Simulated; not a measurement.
Runs of the program on CrB. Symmetry: Fm-3m, No. 225, cubic system. Conventional cell: a = 4.159 Å, b = 4.159 Å, c = 4.159 Å, α = 90.00°, β = 90.00°, γ = 90.00°. Cr (site symmetry m-3m) is surrounded by 6 B at 2.08 Å. Around B (site symmetry m-3m) lie 6 Cr at 2.08 Å. The cell was built by a generator and needn't be a form met in nature.

```csv
task,level,cell,points for each segment of the path,gap on the mesh (eV),pressure (GPa),moment (μB),relaxed volume (Å³/atom)
single point,B3LYP,as given,-,none,-1.3,0.36,-
relaxation of cell and atoms,HSE06,relaxed,-,none,0.0,1.17,(a)
relaxation of cell and atoms,B3LYP,relaxed,-,none,0.0,0.36,8.95
band structure,HSE03,as given,4,none,(b),1.16,-
single point,PBE0,as given,-,none,-7.0,(c),-
```

Alike in all rows: potentials or basis built-in PAW; spin collinear, ferromagnetic start; k mesh 6 × 6 × 6; cutoff (eV) 420; smearing fermi-dirac 0.05 eV; the mesh is coarse, so values aren't converged.

Q: Fill in the values left out.

A: (a) 9.00; (b) 0.6; (c) 0.69.

Caveats: all runs use coarse meshes; the magnetic or orbital state may not be the lowest; the PAW data sets come from PBE, with cores solved anew for the run's functional, which leaves a small shift of forces and pressure; the thresholds are loose for stress (some runs); a cell with one magnetic atom can't hold antiferromagnetic order, which such compounds often take (some runs); the plane-wave basis is chosen anew once the cell has moved, so the energies of steps on either side of that aren't comparable (some runs).

A gap of «none» marks a metal or a gap under the smearing width.

Run times: 5 timed runs behind this (inputs of 2 atoms) took 54 s to 2.8 min of wall time each (median 80 s), on 2 threads of AMD EPYC 7R13 (Zen 3) or Arm Neoverse V2, plus one NVIDIA H100 GPU for 4 of the runs. Of these: B3LYP single point, 54 s on one NVIDIA H100 GPU, with 2 threads; HSE03 band structure, 2.8 min on 2 threads. The times give a sense of scale, and aren't a controlled comparison. The hosts were shared with other jobs. The program was a development build.
